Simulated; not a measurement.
Method: PBE, no spin polarisation; PAW, plane waves to 420 eV, 6×6×6 Γ-centred mesh, gaussian occupations (width 0.0352 eV), atoms fixed.

Computed maps in the lattice plane spanned by b (left to right, 4.16 Å, 13 points from zero) and c (bottom to top, 4.82 Å, 15 points from zero), 90° apart, at height 0.667 along a. The fields are smooth PAW ones with compensation charges, not the true ones near nuclei.

Valence density. Digits on a logarithmic scale: 0 up to 0.03 e/Å³, each further digit a factor of 1.6, 9 from 1.3 e/Å³ up:
```
4457986444444
4457876543444
4456776544333
4567987544444
4579999654444
5689999755445
5679999755555
5567987655555
5555665555555
4444444444555
4333333334444
3322222334444
3333333334444
4344554334454
4446775444554
```

**Question.** The cell is ZrGaSnH. Which atoms lie within 0.2 Å of this plane, and where (fractions of b and c)?

**Answer.** H at (0.33, 0.94), Ga at (0.33, 0.60). The whole cell:
```xyz
4
Lattice="4.1586 0.0000 0.0000 -2.0793 3.6015 0.0000 0.0000 0.0000 4.8157" Properties=species:S:1:pos:R:3 pbc="T T T"
Zr    0.0000    0.0000    0.0000
Sn   -0.0002    2.4011    2.1772
H     2.0795    1.2004    4.5104
Ga    2.0795    1.2004    2.8923
```

Origin: a known structure type with other elements, at an estimated volume, so it need not be a known compound. Caveats: atoms or cell far from equilibrium.

Time and hardware: the run behind this (4 atoms in its input) needed 52 s (wall time) on one thread of Arm Neoverse V1, with a peak memory of 0.43 GiB. The command was `dft run input.yaml --threads 1 --pin off --max-ram 2560MiB --backend cpu --events-out ev --progress --plain --runs-dir out`. The host was shared, so the time is rough. The program was a development build.
